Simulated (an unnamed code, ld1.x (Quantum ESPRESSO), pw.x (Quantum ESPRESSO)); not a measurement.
# Equation-of-state test of one TM potential (Sr)

ld1.x (Quantum ESPRESSO) 7.5 input, shortened:

```
&input
   title='Sr', zed=38., rel=1, dft='PBESOL', iswitch=3,
   config='[Kr] 4d0 5s2 5p0'
 /
 &inputp
   pseudotype=2, tm=.true., lloc=0,
   nlcc=.false.
 /
3
5P  2  1   0.00   0.00  3.78  3.78  0.0
4D  3  2   0.00   0.00  2.62  2.62  0.0
5S  1  0   2.00   0.00  3.00  3.00  0.0
 &test
   configts(1)='4d0 5s2 5p0'
 /
```

Atomic tests: cutoffs needed: 6 Ry and 10 Ry (the cutoffs (Ry, on a coarse ladder) from which the occupation-weighted sum of valence levels, in a spherical-Bessel basis at the reference potential, stays within 10 and 1 mRy of its value at 400 Ry) The cutoffs count occupied waves only; the empty 4d level needs 15 Ry at the loose tolerance.; ghost test: no extra level below or beside the all-electron valence levels (p, d, s, f tested) (spherical-Bessel basis up to 400 Ry, 20 bohr box); largest excitation error: +224 meV (all-electron minus pseudo) for 4d1 5s0 5p0, out of 7 test configurations.

Crystal test: bcc Sr in pw.x 7.5, no spin, 10³ k-points, Fermi–Dirac smearing 0.01 Ry, cutoffs 35/140 Ry. The reference is all-electron LAPW (unnamed code) with the same functional, mesh and smearing; V0 and B0 come from Birch–Murnaghan fits to the pressures at five volumes. Errors are pseudo minus all-electron; Δ is the rms difference of the E(V) curves that follow from these fits, minima aligned, over ±6 % about the mean V0. Mesh and smearing are coarse, so the numbers serve the comparison and aren't converged zero-temperature values; the lattice is a test structure that the element need not adopt.

```tsv
V (Å³/atom)	P all-electron (GPa)	P pseudo (GPa)
49.066	0.67	0.03
50.357	0.32	-0.24
51.648	-0.00	-0.49
52.939	-0.29	-0.72
54.230	-0.54	-0.92
```

All-electron: a0 = 4.692 Å (V0 = 51.65 Å³/atom), B0 = 12.0 GPa.

Pseudopotential: mean pressure error (GPa): -0.50; a0 (Å): 4.617; a0 error (%): -1.59; B0 error (%): -8.8; Δ (meV/atom): 6.2. This is a poor potential for the solid.

Problem. At the middle volume, how do free energy and pressure move when the wave cutoff is lowered (ecutrho kept at four times it)?

Solution.

```csv
cutoff (Ry),shift of F (meV/atom),shift of P (GPa)
16,+29.2,-0.30
21,+2.7,-0.04
28,+0.2,-0.00
```

The run at the middle volume (47 k-points, 6 iterations) took about 4.6 s on one core of a shared host (Neoverse-V1, 32 threads, 247 GiB, load 10).
